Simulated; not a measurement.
All numbers below come from DFT PBE, scalar-relativistic, plane waves, PAW. The screen uses 420 eV, coarse Γ-centred meshes (up to 0.6 Å⁻¹ on the start cell), Gaussian smearing of 0.15 eV, tolerances of 0.08 eV/Å and 0.8 GPa and 16 steps at most, with the symmetry of each start kept. No spin polarisation. Energies are free energies per atom, good to about 0.1 eV/atom between metallic cells, end volumes are rough, and groups of ends are read at 0.1 Å.

Two unrelaxed guesses for GaBi2Sb3S:

A.

```xyz
7
Lattice="8.6066 0.0000 0.0000 0.0000 4.5213 2.7013 0.0000 -4.5213 2.7013" Properties=species:S:1:pos:R:3 pbc="T T T"
Ga    0.0000    0.0000    4.3288
Sb    0.0000    2.1518    3.1798
Sb    0.0000   -2.1518    3.1798
Sb    4.3033    0.0000    3.4402
Bi    7.2789    0.0000    2.8891
Bi    1.3278    0.0000    2.8891
S     4.3033    0.0000    1.7215
```

B.

```xyz
7
Lattice="6.1856 0.0000 0.0000 0.0000 6.1856 0.0000 0.0000 0.0000 5.6657" Properties=species:S:1:pos:R:3 pbc="T T T"
Ga    3.0928    3.0928    0.0000
Sb    0.0000    3.0928    2.8329
Sb    3.0928    0.0000    2.8329
Sb    0.0000    0.0000    2.8329
Bi    0.0000    3.0928    0.0000
Bi    3.0928    0.0000    0.0000
S     0.0000    0.0000    0.0000
```

**Question.** Compare their energies before and after the relaxation.

**Answer.** As given, B is lower by 3.57 eV/atom. Relaxed, A is lower by 0.17 eV/atom, so the order turns round. A goes from Amm2 at 30.0 Å³/atom to Amm2 at 39.1 Å³/atom and gains 3.79 eV/atom. B goes from P4/mmm at 31.0 Å³/atom to P4/mmm at 30.9 Å³/atom and gains 0.05 eV/atom. The closest pair in A goes from Sb–S at 1.72 Å to Sb–S at 2.52 Å. The closest pair in B goes from Bi–Sb and Sb–S at 2.83 Å to Bi–S, Ga–Bi and Sb–Sb at 2.94 Å. At the end: counting S or Sb atoms around Bi and Ga (for each partner element, those within 1.25 times its shortest distance or 1.15 times the sum of covalent radii, where it is the nearest in units of that sum or under 1.3; a plus sign parts groups by distance over the sum of covalent radii; the shortest distance is added where it exceeds 1.18 times the sum of covalent radii), A has Ga 4, Bi 4 and B has Ga 8+8 from 4.3 Å, Bi 4. A holds Sb–Sb chains (shortest 2.96 Å); B holds Sb–Sb nets (shortest 2.94 Å). The lowest end among all the guesses of this search lies 0.20 eV/atom under the better of the two.

These runs have no spin–orbit coupling, which can matter for Bi and Sb.

Of two of the runs behind this (PBE cell relaxation; inputs of 7 atoms), the shorter took 32 s of wall time and the longer 2.9 min, on one thread of Arm Neoverse V1. Launch command: `dft run input.yaml --threads 1 --pin off --max-ram 2560MiB --backend cpu --events-out ev --progress --plain --runs-dir out`. The hosts were shared, and the program was a development build.
